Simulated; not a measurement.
# The perfect (5,0) GaN nanotube, part 2 of 3

Aim: is the (5,0) GaN nanotube a metal or a semiconductor?

DFT PBE, plane waves, PAW; relaxation of a wire's period (the session's first sound run).

So far. Step 2 (Relaxation of atoms and period): The cell's length comes to 5.460 Å with spin left out.

## Step 3: The perfect wire

This step: DFT PBE, plane waves, PAW; bands of a perfect wire.

At the relaxed period the bands are computed along the axis; those that cross an energy going forward count the channels that a perfect wire would open there.

input.yaml reads:

```yaml
crystal:
  lattice:
    - [11.9, 0.0, 0.0]
    - [0.0, 11.65, 0.0]
    - [0.0, 0.0, 5.4602952268]
  atoms:
    - { symbol: Ga, position: [0.324965336, 0.629765826, 0.997112631] }
    - { symbol: Ga, position: [0.324965336, 0.370250542, 0.997112631] }
    - { symbol: Ga, position: [0.566808349, 0.709858213, 0.997082207] }
    - { symbol: Ga, position: [0.566808349, 0.290158155, 0.997082207] }
    - { symbol: Ga, position: [0.716438205, 0.500008184, 0.997122488] }
    - { symbol: "N", position: [0.311043141, 0.640138443, 0.336235642] }
    - { symbol: "N", position: [0.311043141, 0.359877925, 0.336235642] }
    - { symbol: "N", position: [0.572113239, 0.726565929, 0.336202314] }
    - { symbol: "N", position: [0.572113239, 0.273450439, 0.336202314] }
    - { symbol: "N", position: [0.733722602, 0.500008184, 0.336278588] }
    - { symbol: Ga, position: [0.28354434, 0.500008184, 0.497122488] }
    - { symbol: Ga, position: [0.433174196, 0.709858213, 0.497082207] }
    - { symbol: Ga, position: [0.433174196, 0.290158155, 0.497082207] }
    - { symbol: Ga, position: [0.675017209, 0.629765826, 0.497112631] }
    - { symbol: Ga, position: [0.675017209, 0.370250542, 0.497112631] }
    - { symbol: "N", position: [0.266259943, 0.500008184, 0.836278588] }
    - { symbol: "N", position: [0.427869306, 0.726565929, 0.836202314] }
    - { symbol: "N", position: [0.427869306, 0.273450439, 0.836202314] }
    - { symbol: "N", position: [0.688939404, 0.640138443, 0.836235642] }
    - { symbol: "N", position: [0.688939404, 0.359877925, 0.836235642] }
kpoints:
  mp_grid: { grid: [1, 1, 15] }
  band_path: { path: ["Γ", Z], npoints: 90 }
scf:
  occupations: { method: fermi_dirac, width: 0.05 }
hamiltonian:
  xc: pbe
output:
  dos: { e_range: [-5, 4] }
  write_potential: true
  write_density: true
  volumetric_format: npy
```

On the command line:

```bash
$ dft run input.yaml --threads 4 --pin off --max-ram 16384MiB --backend cpu --events-out ev --progress --plain --runs-dir out
```

Numbers of over 12 decimals in the logs are rounded to 6 here.

What it wrote:

```text
[...]
Crystal: 20 atoms, lattice volume = 756.988 Å³
Basis set: ecut = 420 eV, 14803 PW (Γ)
Bands: 110, of which v1, the nominal top of the filled ones, is band 90 counted from 1 (89 counted from 0)
Symmetry: 4 space group operations
[...]
k-points: 8 of 15 (time reversal used)
[...]
SCF iter   1: F=—  HF=-41668.840831 eV  |F-HF|=—  |Δ(HF+E_count)|=         —  Δρ=1.81e-3  dr2=1.80e-2  ethr=1.77e-3  ⟨swp⟩=6.5  Hψ=3667  notcnv=0  defer=23
[...]
SCF iter   8: F=-41668.855178 eV  HF=-41668.855178 eV  |F-HF|=3.57e-8  |Δ(HF+E_count)|=   1.33e-7  Δρ=2.71e-6  dr2=6.26e-8  ethr=5.56e-11  ⟨swp⟩=11.8  Hψ=3451  notcnv=0
SCF 1 converged in 8 iterations: F = -41668.855178 eV  dr2 = 6.26e-8
[...]
NSCF: frozen V_eff on 91 k-points
WARN: The output density's exchange-correlation potential varies sharply where the density is thin. Do not read a vacuum level from v_tot or v_xc, or from such a field of the output density. On a cell that repeats whose density bears no net charge and no dipole along the vacuum's axis use v_es (v_loc + v_h of the components); under efield.dipole_correction with no amplitude use v_es + v_field, which holds any externa [...]
SCF converged after 8 iterations
Free energy (F): -41668.855178 eV
[...]
Internal energy: -41668.855178 eV  (E = F + TS)
E sigma→0 (E₀):  -41668.855178 eV
Entropy (-TS):   -0.000000 eV (-0.000 meV/atom)
Fermi energy:    -0.104830 eV
[...]
--- Band table (eV; the first three rows and the last of 8) ---
  k-point 0: bands = [... 86 lower, -1.3768, -1.3092, -1.0112, -1.0067, 0.6981, 1.7976, 2.3361, 2.3551, ... 16 higher]
  k-point 1: bands = [... 86 lower, -1.4046, -1.3997, -1.0177, -1.0130, 0.7914, 1.8006, 2.3579, 2.3769, ... 16 higher]
  k-point 2: bands = [... 86 lower, -1.4713, -1.4666, -1.0371, -1.0322, 1.0238, 1.8140, 2.4267, 2.4460, ... 16 higher]
  k-point 7: bands = [... 86 lower, -1.3754, -1.3646, -1.3055, -1.2961, 2.2302, 2.2954, 2.7952, 2.9923, ... 16 higher]
```

Run time: 5.4 min. Hardware: 4 threads of Arm Neoverse N1, shared host; peak memory 4.7 GiB.

Reading the cycles: dr2 is the Hartree energy of the density residual (eV), the measure of convergence; HF is the Harris–Foulkes estimate of the energy, which meets the free energy F at convergence.

Numbers from this step:

| Item | Value |
| --- | --- |
| band gap | 1.705 eV |

Electronic bands along the path, in eV, zero at the Fermi level; v1 is the highest filled band, c1 the lowest empty one:

```csv
point,v4,v3,v2,v1,c1,c2,c3,c4
Γ,-1.27,-1.20,-0.91,-0.90,0.80,1.90,2.44,2.46
halfway,-1.47,-1.46,-1.00,-0.99,1.66,2.00,2.78,2.80
Z,-1.24,-1.24,-1.23,-1.23,2.38,2.38,2.99,2.99
```

The gap is 1.70 eV, with spin left out.

The path shows a direct gap of 1.70 eV (valence top at Γ, conduction bottom at Γ).

## Step 4: At a strained period, period over the relaxed period 0.96, k-mesh 1×1×12

This step: DFT PBE, plane waves, PAW; relaxation at a fixed period.

The period is set to 0.96 times the relaxed one and the atoms relax within it: strain changes bond lengths and angles, which shifts the bands against each other. Against the first PBE run of this kind, the mesh along the wire has 12 points against 15.

The cell differs from the one that the last finished run ended in (c 5.460 → 5.242 Å).

Changes to input.yaml since step 3:

```diff
@@ -4,3 +4,3 @@
     - [0.0, 11.65, 0.0]
-    - [0.0, 0.0, 5.4602952268]
+    - [0.0, 0.0, 5.2418834177]
   atoms:
@@ -27,3 +27,3 @@
 kpoints:
-  mp_grid: { grid: [1, 1, 15] }
+  mp_grid: { grid: [1, 1, 12] }
   band_path: { path: ["Γ", Z], npoints: 90 }
@@ -33,6 +33,6 @@
   xc: pbe
+relax:
+  max_steps: 40
+  f_tol: 0.02
 output:
-  dos: { e_range: [-5, 4] }
-  write_potential: true
-  write_density: true
-  volumetric_format: npy
+  stress: true
```

What it wrote:

```text
Warning: output.stress: scf.convergence.dr2_threshold = 1e-7 eV (the SCF's general default) is looser than the 2e-9 eV advised for a printed stress (1e-10 eV for each atom of the cell: 20). What an SCF threshold leaves in a stress goes as its square root, and in the free energy as the threshold itself, and one threshold admits the most on a small cell: [figures from the program's tests cut] Every solve of this run an [...]
[...]
Crystal: 20 atoms, lattice volume = 726.709 Å³
Basis set: ecut = 420 eV, 14193 PW (Γ), exchange–correlation on 160×160×72 points (8 copies of the dense FFT grid, shifted against one another)
Bands: 110, of which v1, the nominal top of the filled ones, is band 90 counted from 1 (89 counted from 0)
Symmetry: 4 space group operations
[...]
k-points: 7 of 12 (time reversal used)
[...]
SCF iter   1: F=—  HF=-41668.125948 eV  |F-HF|=—  |Δ(HF+E_count)|=         —  Δρ=1.56e-3  dr2=1.33e-2  ethr=1.77e-3  ⟨swp⟩=6.4  Hψ=3223  notcnv=0  defer=18
[...]
SCF iter   6: F=-41668.140014 eV  HF=-41668.140022 eV  |F-HF|=7.98e-6  |Δ(HF+E_count)|=   3.56e-6  Δρ=3.18e-5  dr2=9.31e-6  ethr=3.87e-9  ⟨swp⟩=2.7  Hψ=2802  notcnv=0
SCF 1 converged in 6 iterations: F = -41668.140014 eV  dr2 = 9.31e-6
[...]
relax step   1: F+E_penalty+E_count = -41668.14001440 eV  Δ(F+E_penalty+E_count) = +0.000e0 eV  max|allowed force component| = 9.443e-1 eV/Å  Δτ_max = 0.0000 Å  (6 SCF iters, dr2 threshold 1.00e-5 eV, accepted)
[...]
SCF iter   5: F=-41668.361441 eV  HF=-41668.361442 eV  |F-HF|=1.49e-7  |Δ(HF+E_count)|=   4.26e-6  Δρ=5.99e-5  dr2=1.84e-5  ethr=3.10e-8  ⟨swp⟩=3.0  Hψ=3291  notcnv=0
SCF 2 converged in 5 iterations: F = -41668.361441 eV  dr2 = 1.84e-5
[...]
relax step   2: F+E_penalty+E_count = -41668.36144145 eV  Δ(F+E_penalty+E_count) = -2.214e-1 eV  max|allowed force component| = 5.755e-1 eV/Å  Δτ_max = 0.0400 Å  (5 SCF iters, dr2 threshold 5.57e-5 eV, accepted)
SCF iter   1: F=—  HF=-41668.505436 eV  |F-HF|=—  |Δ(HF+E_count)|=         —  Δρ=3.21e-3  dr2=8.99e-2  ethr=2.41e-4  ⟨swp⟩=3.9  Hψ=1843  notcnv=0  defer=86
[...]
SCF iter   5: F=-41668.479608 eV  HF=-41668.479611 eV  |F-HF|=3.17e-6  |Δ(HF+E_count)|=   1.73e-6  Δρ=4.39e-5  dr2=1.23e-5  ethr=1.15e-8  ⟨swp⟩=3.0  Hψ=3310  notcnv=0
SCF 3 converged in 5 iterations: F = -41668.479608 eV  dr2 = 1.23e-5
[...]
relax step   3: F+E_penalty+E_count = -41668.47960797 eV  Δ(F+E_penalty+E_count) = -1.182e-1 eV  max|allowed force component| = 7.400e-2 eV/Å  Δτ_max = 0.0320 Å  (5 SCF iters, dr2 threshold 2.07e-5 eV, accepted)
[...]
relax step   4: F+E_penalty+E_count = -41668.48551643 eV  Δ(F+E_penalty+E_count) = -5.908e-3 eV  max|allowed force component| = 2.767e-2 eV/Å  Δτ_max = 0.0140 Å  (8 SCF iters, accepted)
SCF iter   1: F=—  HF=-41668.486354 eV  |F-HF|=—  |Δ(HF+E_count)|=         —  Δρ=2.94e-4  dr2=1.12e-3  ethr=5.83e-6  ⟨swp⟩=2.0  Hψ=1165  notcnv=0  defer=92
[...]
SCF iter   6: F=-41668.486087 eV  HF=-41668.486087 eV  |F-HF|=1.75e-8  |Δ(HF+E_count)|=   3.87e-9  Δρ=2.08e-6  dr2=3.77e-8  ethr=5.56e-11  ⟨swp⟩=4.0  Hψ=2688  notcnv=0
SCF 5 converged in 6 iterations: F = -41668.486087 eV  dr2 = 3.77e-8
relax step   5: F+E_penalty+E_count = -41668.48608657 eV  Δ(F+E_penalty+E_count) = -5.701e-4 eV  max|allowed force component| = 3.300e-3 eV/Å  Δτ_max = 0.0033 Å  (6 SCF iters, accepted)
[...]
the band table was solved once a step of the walk had ended and its energy, with any forces and stress, was formed, with the checks that follow a solve (3907 applications of the Hamiltonian). They found nothing against the state; the energy, forces and stress were not computed again (output.eigenvalues in the input reference)
[...]
SCF converged after 6 iterations
Free energy (F): -41668.486087 eV
[...]
Internal energy: -41668.486087 eV  (E = F + TS)
E sigma→0 (E₀):  -41668.486087 eV
Fermi energy:    0.060005 eV
[...]
--- Forces (eV/Å), atoms counted from 1 ---
  atom   1  Ga    -0.00237583     0.00210217     0.00326979
  atom   2  Ga    -0.00237583    -0.00210217     0.00326979
  atom   3  Ga     0.00090753     0.00294469     0.00316251
  atom   4  Ga     0.00090753    -0.00294469     0.00316251
  atom   5  Ga     0.00327804     0.00000000     0.00323558
  atom   6  N     -0.00165569     0.00154872    -0.00329668
  atom   7  N     -0.00165569    -0.00154872    -0.00329668
  atom   8  N      0.00064495     0.00204794    -0.00316371
  atom   9  N      0.00064495    -0.00204794    -0.00316371
  atom  10  N      0.00251746    -0.00000000    -0.00314341
  atom  11  Ga    -0.00327804     0.00000000     0.00323558
  atom  12  Ga    -0.00090753     0.00294469     0.00316251
  atom  13  Ga    -0.00090753    -0.00294469     0.00316251
  atom  14  Ga     0.00237583     0.00210217     0.00326979
  atom  15  Ga     0.00237583    -0.00210217     0.00326979
  atom  16  N     -0.00251746    -0.00000000    -0.00314341
  atom  17  N     -0.00064495     0.00204794    -0.00316371
  atom  18  N     -0.00064495    -0.00204794    -0.00316371
  atom  19  N      0.00165569     0.00154872    -0.00329668
  atom  20  N      0.00165569    -0.00154872    -0.00329668
  max |Σ_I F_I| component: 7.20e-5 eV/Å
--- Stress (GPa, compression-positive) ---
        0.007519      -0.000000       0.000000
       -0.000000       0.023141       0.000000
        0.000000       0.000000       3.831583
  P = ⅓ Tr σ = 1.2874 GPa (12.874 kbar)
--- Band table (eV; the first three rows and the last of 7) ---
  k-point 0: bands = [... 86 lower, -1.2635, -0.9357, -0.9310, -0.8851, 0.9389, 2.0532, 2.6068, 2.6281, ... 16 higher]
  k-point 1: bands = [... 86 lower, -1.2984, -1.0540, -0.9451, -0.9403, 1.0844, 2.0394, 2.6422, 2.6637, ... 16 higher]
  k-point 2: bands = [... 86 lower, -1.3815, -1.3808, -0.9738, -0.9685, 1.4137, 2.0222, 2.7568, 2.7786, ... 16 higher]
  k-point 6: bands = [... 86 lower, -1.2661, -1.2661, -1.2555, -1.2555, 2.4499, 2.4499, 3.0347, 3.0347, ... 16 higher]
--- Relaxed structure (5 steps of the walk, 5 accepted, 0 SCFs on fresh bases) ---
  F+E_penalty+E_count = -41668.48608657 eV   max|allowed force component| = 3.300e-3 eV/Å
  atoms:
    - { symbol: Ga, position: [0.322066, 0.631882, 0.991915] }
    - { symbol: Ga, position: [0.322066, 0.368135, 0.991915] }
    - { symbol: Ga, position: [0.567908, 0.713270, 0.991879] }
    - { symbol: Ga, position: [0.567908, 0.286747, 0.991879] }
    - { symbol: Ga, position: [0.720038, 0.500008, 0.991943] }
    - { symbol: N, position: [0.306609, 0.643409, 0.341432] }
    - { symbol: N, position: [0.306609, 0.356608, 0.341432] }
    - { symbol: N, position: [0.573796, 0.731819, 0.341393] }
    - { symbol: N, position: [0.573796, 0.268197, 0.341393] }
    - { symbol: N, position: [0.739244, 0.500008, 0.341486] }
    - { symbol: Ga, position: [0.279945, 0.500008, 0.491943] }
    - { symbol: Ga, position: [0.432074, 0.713270, 0.491879] }
    - { symbol: Ga, position: [0.432074, 0.286747, 0.491879] }
    - { symbol: Ga, position: [0.677916, 0.631882, 0.491915] }
    - { symbol: Ga, position: [0.677916, 0.368135, 0.491915] }
    - { symbol: N, position: [0.260739, 0.500008, 0.841486] }
    - { symbol: N, position: [0.426186, 0.731819, 0.841393] }
    - { symbol: N, position: [0.426186, 0.268197, 0.841393] }
    - { symbol: N, position: [0.693374, 0.643409, 0.841432] }
    - { symbol: N, position: [0.693374, 0.356608, 0.841432] }
```

Wall time 6.2 min (4 threads); peak memory 4.6 GiB; 25 min of CPU time.

The steps of the relaxation:

```csv
step,energy less that of the first step (eV),largest force component (eV/Å)
1,0.0000,0.9443
2,-0.2214,0.5755
3,-0.3396,0.0740
4,-0.3455,0.0277
5,-0.3461,0.0033
```

Forces are held to the 4 operations that the run works with; a distortion that breaks them can't arise in this run.

The atoms that moved most (Å):

```csv
atom,dx,dy,dz,length
N10,0.066,0.000,0.027,0.071
N16,-0.066,0.000,0.027,0.071
N19,0.053,0.038,0.027,0.071
N6,-0.053,0.038,0.027,0.071
N20,0.053,-0.038,0.027,0.071
N7,-0.053,-0.038,0.027,0.071
N9,0.020,-0.061,0.027,0.070
N18,-0.020,-0.061,0.027,0.070
```

Final coordinates:

```xyz
20
Lattice="11.9000 0.0000 0.0000 0.0000 11.6500 0.0000 0.0000 0.0000 5.2419" Properties=species:S:1:pos:R:3
Ga    3.8326    7.3614    5.1995
Ga    3.8326    4.2888    5.1995
Ga    6.7581    8.3096    5.1993
Ga    6.7581    3.3406    5.1993
Ga    8.5684    5.8251    5.1996
N     3.6486    7.4957    1.7897
N     3.6486    4.1545    1.7897
N     6.8282    8.5257    1.7895
N     6.8282    3.1245    1.7895
N     8.7970    5.8251    1.7900
Ga    3.3313    5.8251    2.5787
Ga    5.1417    8.3096    2.5784
Ga    5.1417    3.3406    2.5784
Ga    8.0672    7.3614    2.5786
Ga    8.0672    4.2888    2.5786
N     3.1028    5.8251    4.4110
N     5.0716    8.5257    4.4105
N     5.0716    3.1245    4.4105
N     8.2511    7.4957    4.4107
N     8.2511    4.1545    4.4107
```

Numbers from this step:

- band gap: 1.824 eV

Electronic bands along the path, in eV, zero at the Fermi level; v1 is the highest filled band, c1 the lowest empty one:

```csv
point,v4,v3,v2,v1,c1,c2,c3,c4
Γ,-1.32,-1.00,-0.99,-0.95,0.88,1.99,2.55,2.57
halfway,-1.55,-1.55,-1.08,-1.08,1.74,1.99,2.90,2.92
Z,-1.33,-1.33,-1.32,-1.32,2.39,2.39,2.97,2.97
```

The gap is 1.82 eV, against 1.70 eV under PBE at the relaxed period.

## Step 5: At a strained period, period over the relaxed period 0.98, k-mesh 1×1×12

The period is set to 0.98 times the relaxed one and the atoms relax within it: strain changes bond lengths and angles, which shifts the bands against each other. Against the first PBE run of this kind, the mesh along the wire has 12 points against 15.

The cell differs from the one that the last finished run ended in (c 5.242 → 5.351 Å).

Changes to input.yaml since step 4:

```diff
@@ -4,3 +4,3 @@
     - [0.0, 11.65, 0.0]
-    - [0.0, 0.0, 5.2418834177]
+    - [0.0, 0.0, 5.3510893223]
   atoms:
```

What it wrote:

```text
[...]
Crystal: 20 atoms, lattice volume = 741.848 Å³
Basis set: ecut = 420 eV, 14497 PW (Γ), exchange–correlation on 160×160×72 points (8 copies of the dense FFT grid, shifted against one another)
Bands: 110, of which v1, the nominal top of the filled ones, is band 90 counted from 1 (89 counted from 0)
Symmetry: 4 space group operations
[...]
- { symbol: Ga, position: [0.432649, 0.288539, 0.494706] }
    - { symbol: Ga, position: [0.676407, 0.630776, 0.494743] }
    - { symbol: Ga, position: [0.676407, 0.369240, 0.494743] }
    - { symbol: N, position: [0.263402, 0.500008, 0.838657] }
    - { symbol: N, position: [0.427003, 0.729266, 0.838567] }
    - { symbol: N, position: [0.427003, 0.270750, 0.838567] }
    - { symbol: N, position: [0.691235, 0.641829, 0.838608] }
    - { symbol: N, position: [0.691235, 0.358188, 0.838608] }
[key lines of the parts left out:]
SCF converged after 7 iterations
Free energy (F): -41668.761496 eV
Fermi energy:    -0.027278 eV
P = ⅓ Tr σ = 0.6356 GPa (6.356 kbar)
```

Elapsed: 6 min, on 4 threads; peak memory 4.6 GiB; 24 min of CPU time.

Relaxation path:

```csv
step,energy less that of the first step (eV),largest force component (eV/Å)
1,0.0000,0.3988
2,-0.0481,0.2485
3,-0.0726,0.0349
4,-0.0739,0.0149
```

The run keeps the 4 symmetry operations that it works with, so distortions that break them were not tested.

The atoms that moved most (Å):

```csv
atom,dx,dy,dz,length
N16,-0.034,0.000,0.013,0.036
N10,0.034,0.000,0.013,0.036
N7,-0.027,-0.020,0.013,0.036
N6,-0.027,0.020,0.013,0.036
N20,0.027,-0.020,0.013,0.036
N19,0.027,0.020,0.013,0.036
N17,-0.010,0.031,0.013,0.035
N8,0.010,0.031,0.013,0.035
```

Final coordinates:

```cif
data_structure
_symmetry_space_group_name_H-M 'P 1'
_symmetry_Int_Tables_number 1
_cell_length_a 11.9000
_cell_length_b 11.6500
_cell_length_c 5.3511
_cell_angle_alpha 90.000
_cell_angle_beta 90.000
_cell_angle_gamma 90.000
_cell_volume 741.85
loop_
_atom_site_label
_atom_site_type_symbol
_atom_site_fract_x
_atom_site_fract_y
_atom_site_fract_z
_atom_site_occupancy
Ga1 Ga 0.32358 0.63078 0.99474 1
Ga2 Ga 0.32358 0.36924 0.99474 1
Ga3 Ga 0.56733 0.71148 0.99471 1
Ga4 Ga 0.56733 0.28854 0.99471 1
Ga5 Ga 0.71817 0.50001 0.99476 1
N6 N 0.30875 0.64183 0.33861 1
N7 N 0.30875 0.35819 0.33861 1
N8 N 0.57298 0.72927 0.33857 1
N9 N 0.57298 0.27075 0.33857 1
N10 N 0.73658 0.50001 0.33866 1
Ga11 Ga 0.28181 0.50001 0.49476 1
Ga12 Ga 0.43265 0.71148 0.49471 1
Ga13 Ga 0.43265 0.28854 0.49471 1
Ga14 Ga 0.67641 0.63078 0.49474 1
Ga15 Ga 0.67641 0.36924 0.49474 1
N16 N 0.26340 0.50001 0.83866 1
N17 N 0.42700 0.72927 0.83857 1
N18 N 0.42700 0.27075 0.83857 1
N19 N 0.69123 0.64183 0.83861 1
N20 N 0.69123 0.35819 0.83861 1
```

The gap is 1.80 eV, against 1.70 eV under PBE at the relaxed period.

(Part 2 of 3 ends here.)

[Logs are printed without paths, hosts, clocks, repeated set-up lines and the standing remarks that a program may print on its own settings, such as how far it seeks lower states.]

[Hosts, paths, dates, database ids (printed as entryN), source tags and the programs' standing remarks are cut or masked in the printed files.]
